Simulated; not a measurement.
# NiSe2: how the settings move a single-point run

How sensitive is a single-point run of NiSe2 to its settings? A reference run comes first, then four runs with altered input. The cell is built on a prototype (3R-MoS2 type) and needn't be the phase found in nature.

Method: reference: DFT, r2SCAN, plane waves, PAW.

2 further runs of the same task are left out: 1 for a known fault of the program, 1 that didn't finish.

### Step 1. The system as given

The structure is trigonal, space group R3m (No. 160). The conventional cell has a = 3.475 Å, b = 3.475 Å, c = 16.284 Å, α = 90.00°, β = 90.00°, γ = 120.00°. Around Ni (site symmetry 3m) lie 6 Se at 2.39 to 2.40 Å. Se (site symmetry 3m) is surrounded by 3 Ni at 2.40 Å and 1 Se at 2.62 Å. Se (site symmetry 3m) has 3 Ni at 2.39 Å and 1 Se at 2.62 Å as nearest neighbours.

Coordinates:

```
Ni Se
1.0
     1.73760    1.00320    5.42796
    -1.73760    1.00320    5.42796
     0.00000   -2.00641    5.42796
Ni Se
1 2
Direct
  0.99978 0.99978 0.99978
  0.41397 0.41397 0.41397
  0.25292 0.25292 0.25292
```

### Step 2. Reference

The input, input.yaml:

```yaml
crystal:
  lattice:
    - [1.7376013494, 1.0032046068, 5.427963696]
    - [-1.7376013494, 1.0032046068, 5.427963696]
    - [0.0, -2.0064092136, 5.427963696]
  atoms:
    - { symbol: Ni, position: [-0.0002246, -0.0002246, -0.0002246] }
    - { symbol: Se, position: [0.4139709119, 0.4139709119, 0.4139709119] }
    - { symbol: Se, position: [0.2529203547, 0.2529203547, 0.2529203547] }
kpoints:
  mp_grid: { grid: [6, 6, 6] }
hamiltonian:
  xc: r2scan
scf:
  occupations: { method: fermi_dirac, width: 0.02 }
  n_extra_bands: 4
output:
  forces: true
  stress: true
  eigenvalues: true
  write_density: true
  write_potential: true
  elf: true
  volumetric_format: npy
```

Run with:

```sh
$ dft run input.yaml --threads 4 --pin off --max-ram 3686MiB --backend cpu --events-out ev --progress --plain --runs-dir out
```

The program printed, cut to the lines that bear on the results:

```text
Warning: RAYON_NUM_THREADS=4 ignored (pool sized by the plan → 4); use --threads N
[...]
scf.n_extra_bands = 4 over 25 filled bands (N_el = 50.0): the run solves 29 bands
[...]
Pseudopotentials: kind: paw
Pseudopotential: Ni, paw, valence charge 18, recommended cutoff 500 eV (meta_gga), Ni.paw
Pseudopotential: Se, paw, valence charge 16, recommended cutoff 500 eV (meta_gga), Se.paw
Functional definition: r2SCAN
[...]
Crystal: 3 atoms, lattice volume = 56.771 Å³
Basis set: ecut = 500 eV, 1459 PW (Γ), FFT grids on a1−a2, a2, −a2+a3, exchange–correlation on 108×180×108 points (64 copies of the dense FFT grid, shifted against one another)
Bands: 29, of which v1, the nominal top of the filled ones, is band 25 counted from 1 (24 counted from 0)
Symmetry: 6 space group operations
Space group: R3m (ITA 160), of the structure as read, at distance tolerance 3.8e-5 Å
k-points: 32 of 216 (time reversal used)
[...]
SCF iter   1: F=—  HF=-16801.884431 eV  |F-HF|=—  |Δ(HF+E_count)|=         —  Δρ=1.96e-2  dr2=1.47e-1  dr2_τ=4.61e-2  ethr=1.77e-3  ⟨swp⟩=6.3  Hψ=3574  notcnv=0
[...]
SCF iter   8: F=-16801.957721 eV  HF=-16801.957721 eV  |F-HF|=6.95e-8  |Δ(HF+E_count)|=   2.15e-8  Δρ=1.34e-5  dr2=8.16e-8  dr2_τ=3.97e-10  ethr=2.00e-10  ⟨swp⟩=7.2  Hψ=6541  notcnv=0
[...]
SCF converged after 8 iterations
Free energy (F): -16801.957721 eV
[...]
E sigma→0 (E₀):  -16801.956700 eV
Entropy (-TS):   -0.002043 eV (-0.681 meV/atom)
Fermi energy:    11.271676 eV
[...]
--- Forces (eV/Å), atoms counted from 1 ---
  atom   1  Ni    -0.00000000     0.00000000     0.01452839
  atom   2  Se     0.00000000    -0.00000000    -0.20815501
  atom   3  Se    -0.00000000     0.00000000     0.19362935
[...]
--- Stress (GPa, compression-positive) ---
        2.218108       0.000000      -0.000000
        0.000000       2.218108      -0.000000
        0.000000       0.000000      -0.480944
  P = ⅓ Tr σ = 1.3184 GPa (13.184 kbar)
--- Band table (eV; the first three rows and the last of 32) ---
[...]
```

Wall time 20 s (4 threads of an x86-64 CPU, shared host); peak memory 0.51 GiB.

### Step 3. Changing settings: occupations.method cold, occupations.width 0.5

input.yaml, as its differences from that of step 2:

```diff
@@ -14,3 +14,3 @@
 scf:
-  occupations: { method: fermi_dirac, width: 0.02 }
+  occupations: { method: cold, width: 0.5 }
   n_extra_bands: 4
@@ -20,5 +20 @@
   eigenvalues: true
-  write_density: true
-  write_potential: true
-  elf: true
-  volumetric_format: npy
```

Run with:

```sh
$ dft run input.yaml --threads 4 --pin off --max-ram 3686MiB --backend cpu --events-out ev --progress --plain --runs-dir out
```

The program printed, cut to the lines that bear on the results:

```text
Warning: RAYON_NUM_THREADS=4 ignored (pool sized by the plan → 4); use --threads N
[...]
scf.n_extra_bands = 4 over 25 filled bands (N_el = 50.0): the run solves 29 bands
[...]
[... 4 set-up lines as earlier in the session ...]
[...]
Crystal: 3 atoms, lattice volume = 56.771 Å³
Basis set: ecut = 500 eV, 1459 PW (Γ), FFT grids on a1−a3, a2−a3, a3, exchange–correlation on 108×108×180 points (64 copies of the dense FFT grid, shifted against one another)
Bands: 29, of which v1, the nominal top of the filled ones, is band 25 counted from 1 (24 counted from 0)
[... 2 set-up lines as earlier in the session ...]
k-points: 32 of 216 (time reversal used)
[...]
SCF converged after 8 iterations
Stability not checked: this state was not tested for a lower state beside it, because cold or Methfessel-Paxton smearing, or corrected tetrahedra, fill the levels in a way that the test cannot read (fill_not_monotonic; see scf.lower_state_search)
Free energy (F): -16801.979918 eV
[...]
E sigma→0 (E₀):  -16801.975787 eV
Entropy (-TS):   -0.012394 eV (-4.131 meV/atom)
Fermi energy:    11.178806 eV
[...]
--- Forces (eV/Å), atoms counted from 1 ---
  atom   1  Ni     0.00000000     0.00000000    -0.00674563
  atom   2  Se    -0.00000000    -0.00000000    -0.09552320
  atom   3  Se     0.00000000     0.00000000     0.10226839
[...]
--- Stress (GPa, compression-positive) ---
        1.552578       0.000000       0.000000
        0.000000       1.552578      -0.000000
        0.000000      -0.000000       0.441285
  P = ⅓ Tr σ = 1.1821 GPa (11.821 kbar)
--- Band table (eV; the first three rows and the last of 32) ---
[...]
```

Wall time 17 s (4 threads of an x86-64 CPU, shared host); peak memory 0.5 GiB.

Changing the smearing moves the energy by -6.4 meV/atom (σ→0 values), and the largest force goes from 0.21 to 0.10 eV/Å.

### Step 4. Changing settings: ecutwfc 750

input.yaml, as its differences from that of step 2:

```diff
@@ -20,5 +20,3 @@
   eigenvalues: true
-  write_density: true
-  write_potential: true
-  elf: true
-  volumetric_format: npy
+basis:
+  ecutwfc: 750
```

Run with:

```sh
$ dft run input.yaml --threads 4 --pin off --max-ram 3686MiB --backend cpu --events-out ev --progress --plain --runs-dir out
```

The program printed, cut to the lines that bear on the results:

```text
Warning: RAYON_NUM_THREADS=4 ignored (pool sized by the plan → 4); use --threads N
[...]
scf.n_extra_bands = 4 over 25 filled bands (N_el = 50.0): the run solves 29 bands
[...]
[... 4 set-up lines as earlier in the session ...]
[...]
Crystal: 3 atoms, lattice volume = 56.771 Å³
Basis set: ecut = 750 eV, 2629 PW (Γ), FFT grids on a1−a3, a2−a3, a3, exchange–correlation on 128×128×216 points (64 copies of the dense FFT grid, shifted against one another)
Bands: 29, of which v1, the nominal top of the filled ones, is band 25 counted from 1 (24 counted from 0)
[... 2 set-up lines as earlier in the session ...]
k-points: 32 of 216 (time reversal used)
[...]
SCF iter   1: F=—  HF=-16801.887575 eV  |F-HF|=—  |Δ(HF+E_count)|=         —  Δρ=1.97e-2  dr2=1.49e-1  dr2_τ=4.62e-2  ethr=1.77e-3  ⟨swp⟩=6.2  Hψ=3591  notcnv=0
[...]
SCF iter   8: F=-16801.961334 eV  HF=-16801.961334 eV  |F-HF|=5.64e-8  |Δ(HF+E_count)|=   3.74e-8  Δρ=1.24e-5  dr2=6.70e-8  dr2_τ=4.15e-10  ethr=2.00e-10  ⟨swp⟩=5.0  Hψ=3728  notcnv=0
[...]
SCF converged after 8 iterations
Free energy (F): -16801.961334 eV
[...]
E sigma→0 (E₀):  -16801.960313 eV
Entropy (-TS):   -0.002042 eV (-0.681 meV/atom)
Fermi energy:    11.271044 eV
[...]
--- Forces (eV/Å), atoms counted from 1 ---
  atom   1  Ni     0.00000000     0.00000000     0.01454831
  atom   2  Se     0.00000000    -0.00000000    -0.20855312
  atom   3  Se    -0.00000000     0.00000000     0.19400510
[...]
--- Stress (GPa, compression-positive) ---
        2.217247       0.000000       0.000000
        0.000000       2.217247      -0.000000
        0.000000       0.000000      -0.485034
  P = ⅓ Tr σ = 1.3165 GPa (13.165 kbar)
--- Band table (eV; the first three rows and the last of 32) ---
[...]
```

Run time: 23 s. Hardware: 4 threads of an x86-64 CPU, shared host; peak memory 0.63 GiB.

Changing the cutoff moves the energy by -1.2 meV/atom. More plane waves (750 against 500 eV) lower the energy, so the reference carries about that much basis error.

### Step 5. Changing settings: xc_grid 1

input.yaml, as its differences from that of step 2:

```diff
@@ -20,5 +20,3 @@
   eigenvalues: true
-  write_density: true
-  write_potential: true
-  elf: true
-  volumetric_format: npy
+basis:
+  xc_grid: 1
```

Run with:

```sh
$ dft run input.yaml --threads 4 --pin off --max-ram 3686MiB --backend cpu --events-out ev --progress --plain --runs-dir out
```

The program printed, cut to the lines that bear on the results:

```text
Warning: RAYON_NUM_THREADS=4 ignored (pool sized by the plan → 4); use --threads N
[...]
scf.n_extra_bands = 4 over 25 filled bands (N_el = 50.0): the run solves 29 bands
[...]
[... 4 set-up lines as earlier in the session ...]
[...]
Crystal: 3 atoms, lattice volume = 56.771 Å³
Basis set: ecut = 500 eV, 1459 PW (Γ), FFT grids on a1−a3, a2−a3, a3
Bands: 29, of which v1, the nominal top of the filled ones, is band 25 counted from 1 (24 counted from 0)
[... 2 set-up lines as earlier in the session ...]
k-points: 32 of 216 (time reversal used)
[...]
SCF iter   1: F=—  HF=-16801.884457 eV  |F-HF|=—  |Δ(HF+E_count)|=         —  Δρ=1.96e-2  dr2=1.47e-1  dr2_τ=4.61e-2  ethr=1.77e-3  ⟨swp⟩=6.2  Hψ=3563  notcnv=0
[...]
SCF iter   8: F=-16801.957695 eV  HF=-16801.957695 eV  |F-HF|=7.44e-8  |Δ(HF+E_count)|=   5.61e-8  Δρ=1.34e-5  dr2=8.17e-8  dr2_τ=3.95e-10  ethr=2.00e-10  ⟨swp⟩=3.8  Hψ=3618  notcnv=0
[...]
SCF converged after 8 iterations
Free energy (F): -16801.957695 eV
[...]
E sigma→0 (E₀):  -16801.956674 eV
Entropy (-TS):   -0.002043 eV (-0.681 meV/atom)
Fermi energy:    11.271745 eV
[...]
--- Forces (eV/Å), atoms counted from 1 ---
  atom   1  Ni     0.00000000     0.00000000     0.01454624
  atom   2  Se     0.00000000    -0.00000000    -0.20944444
  atom   3  Se    -0.00000000     0.00000000     0.19433802
[...]
--- Stress (GPa, compression-positive) ---
        2.221699       0.000000       0.000000
        0.000000       2.221699       0.000000
        0.000000      -0.000000      -0.480599
  P = ⅓ Tr σ = 1.3209 GPa (13.209 kbar)
--- Band table (eV; the first three rows and the last of 32) ---
[...]
```

Run time: 12 s. Hardware: 4 threads of an x86-64 CPU, shared host; peak memory 0.41 GiB.

Changing the numerical grids leaves the energy as it was (0.0 meV/atom).

### Step 6. Changing settings: ecutwfc 900

input.yaml, as its differences from that of step 2:

```diff
@@ -20,5 +20,3 @@
   eigenvalues: true
-  write_density: true
-  write_potential: true
-  elf: true
-  volumetric_format: npy
+basis:
+  ecutwfc: 900
```

Run with:

```sh
$ dft run input.yaml --threads 4 --pin off --max-ram 3686MiB --backend cpu --events-out ev --progress --plain --runs-dir out
```

The program printed, cut to the lines that bear on the results:

```text
Warning: RAYON_NUM_THREADS=4 ignored (pool sized by the plan → 4); use --threads N
[...]
scf.n_extra_bands = 4 over 25 filled bands (N_el = 50.0): the run solves 29 bands
[...]
[... 4 set-up lines as earlier in the session ...]
[...]
Crystal: 3 atoms, lattice volume = 56.771 Å³
Basis set: ecut = 900 eV, 3531 PW (Γ), FFT grids on a1−a3, a2−a3, a3, exchange–correlation on 144×144×240 points (64 copies of the dense FFT grid, shifted against one another)
Bands: 29, of which v1, the nominal top of the filled ones, is band 25 counted from 1 (24 counted from 0)
[... 2 set-up lines as earlier in the session ...]
k-points: 32 of 216 (time reversal used)
[...]
SCF iter   1: F=—  HF=-16801.888413 eV  |F-HF|=—  |Δ(HF+E_count)|=         —  Δρ=1.98e-2  dr2=1.50e-1  dr2_τ=4.61e-2  ethr=1.77e-3  ⟨swp⟩=6.2  Hψ=3577  notcnv=0
[...]
SCF iter   8: F=-16801.962234 eV  HF=-16801.962234 eV  |F-HF|=7.95e-8  |Δ(HF+E_count)|=   3.18e-8  Δρ=1.43e-5  dr2=9.27e-8  dr2_τ=4.33e-10  ethr=2.00e-10  ⟨swp⟩=5.2  Hψ=3903  notcnv=0
[...]
SCF converged after 8 iterations
Free energy (F): -16801.962234 eV
[...]
E sigma→0 (E₀):  -16801.961213 eV
Entropy (-TS):   -0.002042 eV (-0.681 meV/atom)
Fermi energy:    11.271016 eV
[...]
--- Forces (eV/Å), atoms counted from 1 ---
  atom   1  Ni     0.00000000     0.00000000     0.01454211
  atom   2  Se     0.00000000    -0.00000000    -0.20836177
  atom   3  Se     0.00000000     0.00000000     0.19382052
[...]
--- Stress (GPa, compression-positive) ---
        2.218239       0.000000       0.000000
        0.000000       2.218239      -0.000000
        0.000000       0.000000      -0.483178
  P = ⅓ Tr σ = 1.3178 GPa (13.178 kbar)
--- Band table (eV; the first three rows and the last of 32) ---
[...]
```

It took 23 s on 4 threads of an x86-64 CPU, shared host; peak memory 0.75 GiB.

Changing the cutoff moves the energy by -1.5 meV/atom. More plane waves (900 against 500 eV) lower the energy, so the reference carries about that much basis error.

### Step 7. Side by side

| run | ending | energy change | pressure (GPa) | gap (eV) | force (eV/Å) | cycles | time |
| --- | --- | --- | --- | --- | --- | --- | --- |
| reference | converged | 0 | 1.3 | 0.00 | 0.21 | 8 | 20 s |
| 1: occupations.method cold, occupations.width 0.5 | converged | -6.4 meV/atom (σ→0) | 1.2 | 0.00 | 0.10 | 8 | 17 s |
| 2: ecutwfc 750 | converged | -1.2 meV/atom | 1.3 | 0.00 | 0.21 | 8 | 23 s |
| 3: xc_grid 1 | converged | 0.0 meV/atom | 1.3 | 0.00 | 0.21 | 8 | 12 s |
| 4: ecutwfc 900 | converged | -1.5 meV/atom | 1.3 | 0.00 | 0.21 | 8 | 23 s |

Times don't compare one to one where runs were asked for different outputs or read a saved state (see the inputs); cycles may leave out searches for a lower state.

Residual by cycle in the longest SCF loop of each run; runs are numbered as in the table. The quantity is the density residual dr2, in eV.

```
cycle  reference    run 1    run 2   run 3    run 4
    1      0.147    0.142    0.149   0.147     0.15
    2     0.0171   0.0291   0.0163   0.017   0.0163
    3     0.0369   0.0296   0.0357  0.0368   0.0332
    4     8.1e-4  0.00206  0.00171  8.1e-4  0.00205
    5     2.6e-5   2.9e-5   2.7e-5  2.6e-5   3.0e-5
    6     2.6e-6   9.7e-6   2.7e-6  2.6e-6   2.4e-6
    7     7.3e-7   1.6e-6   3.0e-7  7.3e-7   4.3e-7
    8     8.2e-8   6.5e-8   6.7e-8  8.2e-8   9.3e-8
```

What this shows: The reference leaves spin out although Ni can carry a moment, so its state need not be the lowest.
